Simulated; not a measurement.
# NiAs-type GdBi

Level of theory: DFT, PBE, scalar-relativistic, collinear spin; plane waves to 420 eV with PAW datasets, Γ-centred 8×8×6 mesh, 0.05 eV Gaussian smearing; PAW files: the program's generated set soft_2.

```yaml
crystal:
  lattice:
    - [4.49319, 0.00000, 0.00000]
    - [-2.24659, 3.89122, 0.00000]
    - [0.00000, 0.00000, 7.74809]
  atoms:
    - { symbol: Gd, position: [0.00000, 0.00000, 0.00000] }
    - { symbol: Gd, position: [0.00000, 0.00000, 0.50000] }
    - { symbol: Bi, position: [0.33333, 0.66667, 0.25000] }
    - { symbol: Bi, position: [0.66667, 0.33333, 0.75000] }
```

This is a trial structure: such lanthanide and actinide compounds mostly take the rock-salt structure.

The geometry is fixed. Moments are started on Gd in several ways. Signs follow the order of those atoms. q is the propagation vector of an order in a doubled cell, in units of this cell's reciprocal vectors; doubled cells take an equivalent mesh or are counted from a ferromagnetic run in the same cell, unless said otherwise. Energies count from the first row, the state in which the cell was relaxed.

The starts:
- ferromagnetic
- no spin polarisation
- antiferromagnetic in the cell, signs +-
- antiparallel, q = (0, 0, 1/2), signs ++--
- antiparallel, q = (0, 1/2, 0), signs ++--

Problem. Which start ends lowest?

Solution. Lowest: ferromagnetic.

| start | largest typed moment (μB) | ΔE (meV/atom) | gap on the mesh (eV) | P (GPa) | final spin moments (μB) |
| --- | --- | --- | --- | --- | --- |
| ferromagnetic | 7.00 | 0.0 | metal | 0.0 | Gd 6.97; Bi -0.06 |
| no spin polarisation | 0.00 | 3806.4 | metal | 1.0 | none |
| antiferromagnetic in the cell, signs +- | 7.00 | 5.0 | metal | 0.1 | Gd 6.97, -6.97 |
| antiparallel, q = (0, 0, 1/2), signs ++-- | 7.00 | 3.4 | metal | 0.0 | Gd 6.98, -6.98 |
| antiparallel, q = (0, 1/2, 0), signs ++-- | 7.00 | 2.8 | metal | 0.1 | Gd 6.97, -6.97 |

The next distinct energy lies only 2.8 meV/atom above the lowest at one geometry; relaxing each state, or a finer mesh, could change the order.

The program noted a lower state or an instability beside: antiferromagnetic in the cell, signs +-; antiparallel, q = (0, 0, 1/2), signs ++--; antiparallel, q = (0, 1/2, 0), signs ++--. The lower rows of the table may be what it saw.

The program marks the state without spin polarisation as possibly unstable.

The row without spin polarisation prices the pairing of the open shell's electrons, not a magnetic ordering energy.

Only orders that fit these small cells were tried, so the real crystal's order may be another.

Hund's first rule gives Gd³⁺ with 7 f electrons 7 unpaired spins, a spin moment of 7 μB; the run has 6.97 μB on Gd (atomic spheres) and 7.16 f electrons on orthogonalised orbitals. The moment is close to the ion's, so in this run the shell is localised and nearly fully polarised.

Without a U the 4f levels of Gd lie too near the Fermi level, so their share of the states there, and what hangs on it, is overstated. Spin–orbit coupling, which matters for such heavy elements, is left out. Site moments are of spin, integrated over atomic spheres.

A lower state of the open shells can't be excluded.

Time and hardware: 7 of the runs behind this (inputs of 4 to 8 atoms) took 45 s to 5.4 min of wall time each (median 2.9 min), on 2 threads of Arm Neoverse N1. For example: PBE single point (5 runs, 4 to 8 atoms), 45 s to 3.6 min each; PBE cell relaxation (4 atoms), 5.4 min. Launch command: `dft run input.yaml --threads 2 --pin off --max-ram 2662MiB --backend cpu --events-out ev --progress --plain --runs-dir out`. This isn't a like-for-like benchmark. The hosts were shared with other jobs. The program was a development build.
